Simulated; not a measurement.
## CsCl-type HfCo

Level of theory: DFT, r²SCAN, scalar-relativistic, collinear spin; plane waves to 500 eV with PAW datasets, 10×10×10 k-mesh, Gaussian smearing of 0.05 eV. The datasets are the program's generated set soft_2.

```xyz
2
Lattice="3.1712 0.0000 0.0000 0.0000 3.1712 0.0000 0.0000 0.0000 3.1712" Properties=species:S:1:pos:R:3 pbc="T T T"
Hf    0.0000    0.0000    0.0000
Co    1.5856    1.5856    1.5856
```

The start was a prototype's sites filled with these elements; the Crystallography Open Database holds the compound in this structure.

Magnetic state: ferromagnetic, site spin moments Hf -0.19; Co 1.44 μB.

The cell has space group Pm-3m (read at 0.01 Å). In it the stress is 0.00, 0.00, 0.00, 0.00, 0.00, 0.00 GPa and the largest force component 0.000 eV/Å. Each change below starts from this cell, without further relaxation. Stress is in GPa, positive in compression, in the order xx, yy, zz, yz, xz, xy; energies are counted from the cell above and are free energies with the smearing's entropy, which match forces and stress in a metal.

Q: What happens when atom 2 (Co) is moved by 0.02 Å along y?

A: The energy changes by 1.0 meV per cell, and the force on it along the shift is -0.104 eV/Å (−F/u = 5.21 eV/Å²). Stress: 0.02, 0.02, 0.02, 0.00, 0.00, 0.00.
```tsv
atom	Fx (eV/Å)	Fy	Fz
Hf1	0.000	0.105	0.000
Co2	0.000	-0.104	0.000
```
In a harmonic crystal the energy would rise by −½F·u = ½ × 5.21 × 0.02² eV = 1.0 meV, which matches.

Q: A single strain component, atoms carried along, gave the stress 2.20, 4.82, 2.20, 0.00, 0.00, 0.00. Which component, and about how large?

A: An engineering strain of -2 % in yy; the energy changes by 8.9 meV per cell.

Q: All atoms and the cell are disturbed at random:
```
CELL_PARAMETERS angstrom
3.15649 0.01359 -0.01408
0.01359 3.19736 0.00557
-0.01408 0.00557 3.19224
ATOMIC_POSITIONS crystal
Hf 0.03899 0.99517 0.03862
Co 0.46101 0.50483 0.46138
```
Give the energy change, the stress and the forces.

A: 332.3 meV per cell; stress 4.00, 3.25, 2.03, -1.07, 4.72, -1.45 GPa. Spin moments: Hf -0.10; Co 1.37 μB.
| atom | Fx (eV/Å) | Fy | Fz |
| --- | --- | --- | --- |
| Hf1 | -1.423 | 0.257 | -1.409 |
| Co2 | 1.423 | -0.257 | 1.409 |

For elements this heavy, spin–orbit coupling would shift levels and gaps; it isn't included here. The run wasn't fully tested for a lower electronic state. Site moments are of spin, integrated over atomic spheres.

Timing: 4 timed runs behind this (inputs of 2 atoms) needed 22 s to 2.9 min of wall time each, on 2 threads of Arm Neoverse V2. Launch command: `dft run input.yaml --threads 2 --pin off --max-ram 2662MiB --backend cpu --events-out ev --progress --plain --runs-dir out`. The hosts were shared, so the times are rough. The program was a development build.
